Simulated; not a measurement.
**Cd3Se2S: competing structures**

The calculation used DFT PBE, scalar-relativistic, plane waves, PAW. All cells share a 420 eV cutoff and Γ-centred k meshes spaced at most about 0.3 Å⁻¹ (2π included). No spin polarisation.

Formation energies are uncorrected and refer to the elements' standard structures at the same level.

These are static total energies at zero pressure. Only the structures computed here compete, so a lower one can exist. Kohn–Sham gaps at this level usually fall short of measured ones. The reference forms of S and Se are held partly by dispersion forces, which this level lacks.

Invented guesses were relaxed alike, and ends that match in structure were merged. ΔE counts from the first row. Coordination counts S or Se atoms around Cd (for each partner element, those within 1.25 times its shortest distance or 1.15 times the sum of covalent radii, where it is the nearest in units of that sum or under 1.3). The ends were matched against large subsets of the Crystallography Open Database and the Materials Project, so a missing match doesn't prove that a structure is unreported.

```tsv
#	reached from	type and space group	atoms	Å³/atom	coordination	ΔE (meV/atom)	gap on mesh (eV)	in databases
1	Se and S ordered on zinc blende sites	P3m1 (No. 156)	6	28.5	Cd 4	0	0.56	no match
2	Se and S ordered on wurtzite sites	P3m1 (No. 156)	12	28.5	Cd 4	0	0.60	no match
3	Se and S ordered on wurtzite sites	P6_3mc (No. 186)	12	28.5	Cd 4	1	0.62	no match
```

The first two are tied within the noise. The first: Space group P3m1 (No. 156), trigonal, a = 4.316 Å, c = 10.586 Å. Around Cd on its first site lie 4 Se at 2.66–2.68 Å; Cd on its second site has 3 S at 2.61 Å and 1 Se at 2.68 Å; Cd on its third site has 1 S at 2.57 Å and 3 Se at 2.66 Å; Se on its first site has 4 Cd at 2.66–2.68 Å; around S lie 4 Cd at 2.57–2.61 Å; 1 more site not described. Its energy over the elements is −0.634 eV/atom. Whether it is stable depends on the other phases of the system, which aren't compared here. An observed structure of this formula, if there is one, may be missing.

Space group P3m1 (No. 156). a = 4.316 Å, b = 4.316 Å, c = 10.586 Å, α = 90.00°, β = 90.00°, γ = 120.00°
```json
{"atom": "Cd", "site": "1b", "symmetry": "3m.", "x": "0.3333", "y": "0.6667", "z": "0.0003"}
{"atom": "Cd", "site": "1c", "symmetry": "3m.", "x": "0.6667", "y": "0.3333", "z": "0.6578"}
{"atom": "Cd", "site": "1a", "symmetry": "3m.", "x": "0.0000", "y": "0.0000", "z": "0.3424"}
{"atom": "Se", "site": "1c", "symmetry": "3m.", "x": "0.6667", "y": "0.3333", "z": "0.9113"}
{"atom": "Se", "site": "1b", "symmetry": "3m.", "x": "0.3333", "y": "0.6667", "z": "0.2532"}
{"atom": "S", "site": "1a", "symmetry": "3m.", "x": "0.0000", "y": "0.0000", "z": "0.5849"}
```

The second: Space group P3m1 (No. 156), trigonal, a = 4.319 Å, c = 21.155 Å. Around Cd on its first site lie 1 S at 2.57 Å and 3 Se at 2.66 Å; Cd on its second site has 1 S at 2.57 Å and 3 Se at 2.66 Å; around Se on its first site lie 4 Cd at 2.66–2.68 Å; around S on its first site lie 4 Cd at 2.57–2.61 Å; 8 more sites not described. Counting S or Se atoms around Cd, the first and the second both have Cd 4. Shaken at random and relaxed again, row 1 came back. Cells without such a test can be saddle points.
